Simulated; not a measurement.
**Stability checks on a candidate for Cd₃HgS₄**

It was reached by relaxing an invented guess, and it needn't be the stable form of this composition.

Method: DFT PBE, scalar-relativistic, plane waves, PAW. Plane waves to 420 eV, a 6×6×6 mesh through Γ for the 8-atom cell and 0.02 eV Gaussian smearing; no spin polarisation.

```cif
data_structure
_symmetry_space_group_name_H-M 'P 1'
_symmetry_Int_Tables_number 1
_cell_length_a 5.9422
_cell_length_b 5.9422
_cell_length_c 5.9422
_cell_angle_alpha 90.000
_cell_angle_beta 90.000
_cell_angle_gamma 90.000
_cell_volume 209.82
loop_
_atom_site_label
_atom_site_type_symbol
_atom_site_fract_x
_atom_site_fract_y
_atom_site_fract_z
_atom_site_occupancy
Cd1 Cd 0.50000 0.00000 0.50000 1
Cd2 Cd 0.50000 0.50000 0.00000 1
Cd3 Cd 0.00000 0.50000 0.50000 1
Hg1 Hg 0.00000 0.00000 0.00000 1
S1 S 0.25189 0.74811 0.74811 1
S2 S 0.25189 0.25189 0.25189 1
S3 S 0.74811 0.74811 0.25189 1
S4 S 0.74811 0.25189 0.74811 1
```

Formation energies are uncorrected and refer to the elements' standard structures at the same level. The references include crystalline Hg.

Question: These tests were run: energy against the elements; random kick, then relaxation without symmetry; elastic tensor. What do they show?

Answer:

| test | result |
| --- | --- |
| energy against the elements | −0.530 eV/atom |
| random kick, then relaxation without symmetry | returns |
| elastic tensor | least eigenvalue 19 GPa |

It fails none of these tests. Whether a mixture of other phases lies lower isn't tested here. Phonons away from Γ weren't computed.

Spin–orbit coupling, which can matter for Hg, is left out. The reference form of S is held partly by dispersion forces, which this level lacks. The kick test ran on a coarse mesh. The run for the elastic tensor used a 6×6×6 k mesh.

Wall-clock times with 8 atoms in the input, where recorded: PBE single point, 17 s; PBE cell relaxation (2 runs), 60 s to 2.2 min each; PBE elastic-constant run, 37 min. They ran on one thread of AMD EPYC (Zen 3). Launch command: `dft run input.yaml --threads 1 --pin off --max-ram 2560MiB --backend cpu --events-out ev --progress --plain --runs-dir out`. The times give a sense of scale, and aren't a controlled comparison. The hosts were shared, and the program was a development build.
